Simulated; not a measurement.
Method: DFT PBE, scalar-relativistic, plane waves, PAW. All cells share a 420 eV cutoff and Γ-centred k meshes spaced at most about 0.3 Å⁻¹ (about 0.25 or finer for metals, 2π included). Spin is collinear in cells that carry moments; the others ran without spin or lost their moments.

Temperature and zero-point effects are left out.

Question: Order these relaxed structures of CdCoCl4 by energy, lowest first, with the energy over the lowest of them.
A.
(opposed moments near 2.5 μB)
Space group Cmmm (No. 65). a = 8.531 Å, b = 8.588 Å, c = 3.808 Å, α = 90.00°, β = 90.00°, γ = 90.00°
| atom | site | symmetry | x | y | z |
| --- | --- | --- | --- | --- | --- |
| Cd | 2d | mmm | 0.0000 | 0.0000 | 0.5000 |
| Co | 2b | mmm | 0.5000 | 0.0000 | 0.0000 |
| Cl | 4g | 2mm | 0.2101 | 0.0000 | 0.0000 |
| Cl | 4j | m2m | 0.5000 | 0.8190 | 0.5000 |

B.
(no moments)
Space group Cmmm (No. 65). a = 8.453 Å, b = 8.602 Å, c = 3.644 Å, α = 90.00°, β = 90.00°, γ = 90.00°
```tsv
atom	site	symmetry	x	y	z
Cd	2a	mmm	0.0000	0.0000	0.0000
Co	2c	mmm	0.5000	0.0000	0.5000
Cl	4h	2mm	0.2191	0.0000	0.5000
Cl	4i	m2m	0.5000	0.8264	0.0000
```

C.
(parallel moments up to 2.4 μB)
Space group P-43m (No. 215). a = 5.512 Å, b = 5.512 Å, c = 5.512 Å, α = 90.00°, β = 90.00°, γ = 90.00°
```tsv
atom	site	symmetry	x	y	z
Cd	1a	-43m	0.0000	0.0000	0.0000
Co	1b	-43m	0.5000	0.5000	0.5000
Cl	4e	.3m	0.7372	0.7372	0.7372
```

D.
(parallel moments up to 2.5 μB)
Space group Cmmm (No. 65). a = 7.683 Å, b = 8.456 Å, c = 7.141 Å, α = 90.00°, β = 90.00°, γ = 90.00°
| atom | site | symmetry | x | y | z |
| --- | --- | --- | --- | --- | --- |
| Cd | 2d | mmm | 0.0000 | 0.0000 | 0.5000 |
| Co | 2a | mmm | 0.0000 | 0.0000 | 0.0000 |
| Cl | 8o | .m. | 0.7865 | 0.0000 | 0.7708 |

Answer: A (0 meV/atom), D (91 meV/atom), C (115 meV/atom), B (127 meV/atom). Counting Cl atoms around Cd and Co (those within 1.25 times the shortest such distance or 1.15 times the sum of covalent radii): A has Cd 6, Co 6; D has Cd 4, Co 4; C has Cd 4, Co 4; B has Cd 6, Co 6. All come from invented guesses.

The k mesh leaves some 4 meV/atom of noise in the energy of each metallic cell. No dispersion correction is applied, so the spacing and binding between layers, chains or molecules are poorly described (Cmmm at 38.7 Å³/atom), and this can change margins and order among such cells. In such compounds of Co a zero gap at this level may well be an artefact, since no Hubbard U is applied. In Cmmm at 22.1 Å³/atom an odd number of electrons in the primitive cell allows no gap without spin; a larger cell or a magnetic state could open one. Another magnetic order may lie lower. Cells relaxed within their symmetry can be saddle points. Some types were kept out of the candidates beforehand, so the set may lack a known form.
